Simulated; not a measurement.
Level of theory: DFT PBE, scalar-relativistic, plane waves, PAW. All cells share a 420 eV cutoff and Γ-centred k meshes spaced about 0.3 Å⁻¹ or finer (0.25 for metals, 2π included). No spin polarisation.

Temperature and zero-point effects are left out.

Two forms of GaOs4 were relaxed alike.

A. Space group Cmmm (No. 65), orthorhombic, a = 7.497 Å, b = 8.082 Å, c = 2.726 Å. Ga has 6 Os at 2.49–2.60 Å and 2 Ga at 2.73 Å; around Os on a site of symmetry 2mm lie 6 Os at 2.57–2.73 Å, 2 Ga at 2.60 Å and 1 Os at 3.07 Å; around Os on a site of symmetry m2m lie 1 Ga at 2.49 Å, 6 Os at 2.57–2.73 Å and 1 Os at 3.09 Å.

B. Space group P6/mmm (No. 191), hexagonal, a = 4.330 Å, c = 5.376 Å. Ga is surrounded by 12 Os at 2.92 Å; Os has 1 Os at 2.34 Å, 3 Os at 2.50 Å, 3 Ga at 2.92 Å and 1 Os at 3.03 Å.

Problem. Which form is favoured at zero pressure, and by what margin per atom?

Solution. A is lower, by 20 meV/atom. A has space group Cmmm (No. 65), 16.5 Å³/atom and no gap on its mesh; B has space group P6/mmm (No. 191), 17.5 Å³/atom and no gap. Counting all near atoms (those within 1.25 times the shortest distance at each site; a plus sign parts nearer from farther groups; a slash parts the counts of unlike sites), A has Ga 8, Os 7+1/8+1 and B has Ga 12, Os 4+3. The denser one is the lower, and pressure would at first widen the difference. Even the lower one lies +0.71 eV/atom against the reference forms of the elements (uncorrected), so neither is stable at this level. Both come from trial cells of a structure search, whose lowest cell (Cmmm, 14.6 Å³/atom) lies 0.56 eV/atom below the lower of the two.

For metals, differences of a few meV/atom aren't resolved. These runs have no spin–orbit coupling, which can matter for Os. Trial moments fell under 0.15 μB along the way in Cmmm and P6/mmm; another start might hold them. With atoms moved at random, A (by 0.56 eV/atom) fell into a lower structure. B had no clear such test and can be a saddle point. Some types were kept out of the candidates beforehand, so the set may lack a known form.

Wall times, where recorded: PBE single point (2 runs, 5 atoms), 16 to 22 s each on one thread; PBE cell relaxation (3 runs, 5 atoms), 95 s to 3.9 min each on one thread; PBE phonon run, 7.2 min on 3 threads. They ran on Intel Xeon at 2.7 GHz. Launch command of the longest: `dft run input.yaml --threads 3 --pin off --max-ram 7680MiB --backend cpu --events-out ev --progress --plain --runs-dir out`. Each time covers all that its run computed. The hosts were shared with other jobs. The program was a development build.
